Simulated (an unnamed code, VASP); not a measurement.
**Two plane-wave programs on GeSe**

```
Ge Se
1.0
     0.00000    2.78056    2.78056
     2.78056    0.00000    2.78056
     2.78056    2.78056    0.00000
Ge Se
1 1
Cartesian
  0.0000 0.0000 0.0000
  2.7806 2.7806 2.7806
```

The cell was built by a generator and needn't be a form met in nature.

Alike in both runs: functional PBEsol; k mesh 12 × 12 × 12; occupations gaussian, width 0.01 eV; no spin polarisation.

The unnamed code relaxed the structure, and its values are those at the end. VASP's run is a single point on that final structure, the one shown.

|  | VASP | unnamed code |
| --- | --- | --- |
| version | VASP 6.6.1 | unnamed code |
| potentials or method | VASP PAW PBE potentials, release 64 (Ge_d, Se) | scalar-relativistic, plane waves, PAW |
| plane-wave cutoff (eV) | 520 | 420 |
| valence electrons in the cell | 20 | 30 |

The unnamed code gave:

```
gap on the k mesh at the Fermi level (eV) : 0.30
least direct gap on the mesh (eV)         : 0.30
pressure (GPa)                            : 0.0
```

**Question.** Estimate VASP's values.

**Answer.** gap on the k mesh at the Fermi level (eV): 0.30; least direct gap on the mesh (eV): 0.30; pressure (GPa): 0.2.

The functional is the same, so the differences come from potentials, cutoffs and numerics. The two sets of potentials don't hold the same shells in valence.

Caveats: the PAW data sets were made with another functional, which shifts forces and pressure a little (VASP). A k mesh can miss the band edges.

How long it took:

|  | unnamed code | VASP |
| --- | --- | --- |
| wall time | 8.1 s | not given |
| run on | 2 threads | 1 core |
| processor | Arm Neoverse V2 | Intel Xeon 6975P-C (Granite Rapids) |
| launch command | `dft run input.yaml --threads 2 --pin off --max-ram 5120MiB --backend cpu --events-out ev --progress --plain --runs-dir out` | `mpirun -np 1 vasp_std > vasp.out` |

Each run was timed once on a shared host, so it is rough. The unnamed code's time covers its whole relaxation, of 5 steps. The unnamed code was a development build.
